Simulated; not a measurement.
Fe2Co3: balancing the decomposition

Computed with an electronic-structure code, DFT PBE, scalar-relativistic, plane waves, PAW. All cells share a 420 eV cutoff and Γ-centred k meshes spaced at most about 0.3 Å⁻¹ (about 0.25 or finer for metals, 2π included). Spin is collinear.

The zero of energy is the elements' standard structures at the same level; no fitted shifts are applied.

Temperature and zero-point effects are left out. Another magnetic order may lie lower.

A trial structure of Fe2Co3 (reached from: Fe and Co ordered on fcc sites; relaxed: space group I4/mmm (No. 139), a = 2.533 Å, c = 17.601 Å) has a formation energy of 0.033 eV/atom. At its composition the lowest mixture among the elements and 8 reference phases computed alike (others may be missing) consists of these:

```
       phase   source  ΔE_f (eV/atom)
  Co (solid)  element          -0.001
FeCo (Pm-3m)      COD          -0.066
```

The lowest database cell of Co (-0.001) lies slightly below the reference, hence the non-zero entry.

Q: Write the balanced decomposition and find its energy per atom, per formula unit and per mole of formula units.

A: Balancing Fe and Co gives Fe2Co3 → Co + 2 FeCo. The left side holds 5 atoms, and the products take 1/5 (Co) and 4/5 (FeCo) of them. The mixture therefore lies at 1/5 × (-0.001) + 4/5 × (-0.066) = -0.053 eV/atom. The reaction energy is -0.053 − (0.033) = -0.086 eV/atom. Times 5 atoms that is -0.430 eV per Fe2Co3, and times 96.485 it is -41 kJ per mole of Fe2Co3. Decomposition is downhill, so the trial structure is unstable against this mixture.
